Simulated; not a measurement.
# Gd2TeO2 (La2O2Te type): a single-point run

Aim: a sound single-point run of Gd2TeO2 (La2O2Te type). The structure is shown as the input types it.

Computed with an electronic-structure code (DFT PBE, spin-orbit coupling, plane waves, PAW, unless a step's input says otherwise).

**1. The system as given**

It takes space group I4/mmm (No. 139, tetragonal). The conventional cell has a = 3.182 Å, b = 3.182 Å, c = 10.142 Å, α = 90.00°, β = 90.00°, γ = 90.00°. Gd (site symmetry 4mm) is surrounded by 4 O at 1.83 Å. O (site symmetry -4m2) has 4 Gd at 1.83 Å as nearest neighbours. Te (site symmetry 4/mmm) is surrounded by 8 Gd at 2.78 Å and 4 Te at 3.18 Å.

Coordinates:

```xyz
5
Lattice="-1.5908 1.5908 5.0712 1.5908 -1.5908 5.0712 1.5908 1.5908 -5.0712" Properties=species:S:1:pos:R:3 pbc="T T T"
Gd    0.0000    0.0000    3.4357
Gd    0.0000    0.0000    6.7067
O     0.0000    1.5908    2.5356
O     1.5908    0.0000    2.5356
Te    0.0000    0.0000    0.0000
```

**2. Input and run**

input.yaml reads:

```yaml
crystal:
  lattice:
    - [-1.59077423, 1.59077423, 5.07120181]
    - [1.59077423, -1.59077423, 5.07120181]
    - [1.59077423, 1.59077423, -5.07120181]
  atoms:
    - { symbol: Gd, position: [0.3387457566, 0.3387457566, 0.0], spin: 7.0, spin_axis: [0.0, 0.0, 1.0] }
    - { symbol: Gd, position: [0.6612542434, 0.6612542434, 0.0], spin: 7.0, spin_axis: [0.0, 0.0, 1.0] }
    - { symbol: O, position: [0.75, 0.25, 0.5] }
    - { symbol: O, position: [0.25, 0.75, 0.5] }
    - { symbol: Te, position: [0.0, 0.0, 0.0] }
basis:
  ecutwfc: 420
  ecutrho_ratio: 4
kpoints:
  mp_grid: { grid: [8, 8, 8] }
hamiltonian:
  xc: pbe
scf:
  occupations: { method: gaussian, width: 0.05 }
  max_iter: 60
output:
  forces: true
  stress: true
magnetization:
  noncollinear: true
  spin_orbit: true
```

Started as:

```
$ dft run input.yaml --threads 4 --pin off --max-ram 8192MiB --backend cpu --events-out ev --progress --plain --runs-dir out
```

Q: Will this input give a usable result? If not, why, and what should change?

This run ends as converged, with warnings (stress scf threshold loose). It gives a pressure of 267 GPa and a largest force of 19.7 eV/Å, which is large; a structure far from rest gives such values too, whatever the setting.

All distances are much too short, so cores begin to overlap. The shortest distance in the input is 1.83 Å, between atoms 2 (Gd) and 3 (O).

The cure: restore the intended size.

Cost: of two timed runs behind this (inputs of 5 atoms), the shorter took 19 s of wall time and the longer 87 s, on 4 threads of AMD EPYC 9R45 (Zen 5). The hosts were shared, and the program was a development build.
